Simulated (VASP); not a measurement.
# CsCl, self-consistent run: which settings are enough?

CsCl, molecule in box, 2 atoms in the cell. RPBE; PAW potentials Cl, Cs_sv (PBE set). VASP 6.6.1. The cell is changed on purpose: last atom moved by 0.04 Å along z.

Wanted: energy within 0.5 meV/atom; forces within 0.003 eV/Å.

What the run is for: forces.

POSCAR:
```
CsCl
1.0
    9.0000000000      0.0000000000      0.0000000000
    0.0000000000      9.0000000000      0.0000000000
    0.0000000000      0.0000000000     12.0000000000
Cl Cs
1 1
Direct
    0.5014444400      0.5023333300      0.3817386700
    0.5014444400      0.5023333300      0.6272613300
```

The series start from Plane-wave cutoff (eV): 340; Precision mode (PREC): Accurate; Electronic threshold (eV): 1e-6; Bands in all (NBANDS): 18; Aspherical gradient terms in the spheres (LASPH): yes; Projection operators (LREAL): Auto, ROPT -0.00025; Electronic algorithm: ALGO=Normal; Placing of the Fermi level (EFERMI): EFERMI=MIDGAP; Delay and inner steps: defaults; Density mixing: defaults. Each series keeps the choices made before it, and each single choice may use up half of a tolerance.

## Plane-wave cutoff (eV)

| Plane-wave cutoff (eV) | Energy less reference (meV/atom) | Forces, largest deviation (eV/Å) | SCF iterations | Time (s) |
|---|---|---|---|---|
| 260 | -0.23 | 0.0013 | 24 | 36 |
| 300 | 0.18 | 0.0006 | 23 | 50 |
| 340 | 0.27 | 0.0001 | 24 | 48 |
| 390 | 0.33 | 0.0005 | 24 | 72 |
| 470 | 0.26 | 0.0004 | 24 | 82 |
| 590 (reference) | 0.00 | 0.0000 | 23 | 119 |

Chosen: 590; the next looser run is off by more than half of the tolerance, so convergence isn't shown beyond this value.

## Precision mode (PREC)

| Precision mode (PREC) | Energy less reference (meV/atom) | Forces, largest deviation (eV/Å) | SCF iterations | Time (s) |
|---|---|---|---|---|
| SingleN | -0.03 | 0.0083 | 23 | 23 |
| Normal | -0.01 | 0.0004 | 23 | 54 |
| Accurate (reference) | 0.00 | 0.0000 | 23 | 119 |

Chosen: Normal, the loosest value from which every tighter one stays within half of the tolerance.

## Electronic threshold (eV)

| Electronic threshold (eV) | Energy less reference (meV/atom) | Forces, largest deviation (eV/Å) | SCF iterations |
|---|---|---|---|
| 0.001 | 0.07 | 0.0003 | 16 |
| 0.0001 | 0.05 | 0.0028 | 17 |
| 1e-5 | 0.00 | 0.0003 | 21 |
| 1e-6 | 0.00 | 0.0000 | 23 |
| 1e-7 | 0.00 | 0.0000 | 25 |
| 1e-8 (reference) | 0.00 | 0.0000 | 27 |

Chosen: 1e-5.

## Bands in all (NBANDS)

| Bands in all (NBANDS) | Energy less reference (meV/atom) | Forces, largest deviation (eV/Å) | SCF iterations | Time (s) |
|---|---|---|---|---|
| 9 | 0.00 | 0.0002 | 21 | 32 |
| 10 | 0.00 | 0.0003 | 21 | 33 |
| 12 | 0.00 | 0.0001 | 21 | 35 |
| 14 | 0.00 | 0.0003 | 20 | 35 |
| 18 | 0.00 | 0.0001 | 21 | 39 |
| 28 (reference) | 0.00 | 0.0000 | 20 | 44 |

Chosen: 9.

## Aspherical gradient terms in the spheres (LASPH)

| Aspherical gradient terms in the spheres (LASPH) | Energy less reference (meV/atom) | Forces, largest deviation (eV/Å) | SCF iterations | Time (s) |
|---|---|---|---|---|
| yes | 0.00 | 0.0000 | 21 | 32 |
| no | 0.22 | 0.0002 | 21 | 30 |

Chosen: yes; no other choice that stays within half of the tolerance saves 30 % of the time.

## Projection operators (LREAL)

| Projection operators (LREAL) | Energy less reference (meV/atom) | Forces, largest deviation (eV/Å) | SCF iterations |
|---|---|---|---|
| Auto, ROPT -0.005 | 0.49 | 0.0263 | 21 |
| Auto, ROPT -0.002 | -0.87 | 0.0009 | 21 |
| Auto, ROPT -0.001 | -0.79 | 0.0007 | 21 |
| Auto, ROPT -0.0005 | -0.24 | 0.0009 | 21 |
| Auto, ROPT -0.00025 | -0.20 | 0.0001 | 21 |
| Auto, ROPT -0.0001 | -0.15 | 0.0003 | 21 |
| False (reference) | 0.00 | 0.0000 | 21 |

Chosen: Auto, ROPT -0.0005.

## Electronic algorithm

| Electronic algorithm | Energy less reference (meV/atom) | Forces, largest deviation (eV/Å) | SCF iterations |
|---|---|---|---|
| ALGO=Normal | 0.00 | 0.0000 | 21 |
| ALGO=Fast | 0.00 | 0.0006 | 23 |
| ALGO=VeryFast | 0.01 | 0.0001 | 27 |
| ALGO=All ISEARCH=1 | 0.00 | 0.0004 | 17 |
| ALGO=All ISEARCH=0 | 0.00 | 0.0004 | 17 |
| ALGO=Damped TIME=0.4 | 0.00 | 0.0005 | 27 |
| ALGO=Damped TIME=0.1 | 0.00 | 0.0030 | 52 |
| ALGO=Old Fast | 0.01 | 0.0016 | 19 |

Chosen: ALGO=Normal.

All of these runs have EDIFF = 1e-5, as chosen above, so part of the differences may be unfinished self-consistency or another electronic state.

## All choices together

| Input | Energy less reference (meV/atom) | Forces, largest deviation (eV/Å) |
|---|---|---|
| the program's defaults (naive) | 9.50 | 0.0385 |
| chosen settings | -0.23 | 0.0010 |
| reference settings throughout | 0.00 | 0.0000 |

The chosen settings stay within the tolerance of the reference run, but the reference itself isn't shown to be converged in: Plane-wave cutoff (eV).

Values of the reference run: Forces: 0, 0, -0.01443, 0, 0, 0.01443 eV/Å.

## The input

INCAR:
```
ALGO = Normal ; EDIFF = 1E-5
EFERMI = MIDGAP ; ENCUT = 590
GGA = RP ; GGA_COMPAT = F
ISIF = 0 ; ISMEAR = 0
LASPH = T ; LCHARG = F
LREAL = Auto ; LWAVE = F
NBANDS = 9 ; NELM = 120
PREC = Normal ; ROPT = -0.0005 -0.0005
SIGMA = 0.03
```

KPOINTS:
```
k-points
0
Gamma
  1 1 1
```

Commands:
```
cat potpaw_PBE.64/Cl/POTCAR potpaw_PBE.64/Cs_sv/POTCAR > POTCAR
mpirun -np 1 vasp_gam > vasp.out
```

The chosen input took VASP 6.6.1 38 s on 1 core (Intel Xeon Platinum 8259CL @ 2.50GHz (Skylake/Cascade Lake)), a shared host.

## An input that fails: mixing far too strong

The electronic loop stops at its limit of 77 steps.

Changes against the starting input:
```
- NELM = 120
+ NELM = 77
+ IMIX = 1
+ AMIX = 1.5
+ BMIX = 0.0001
```
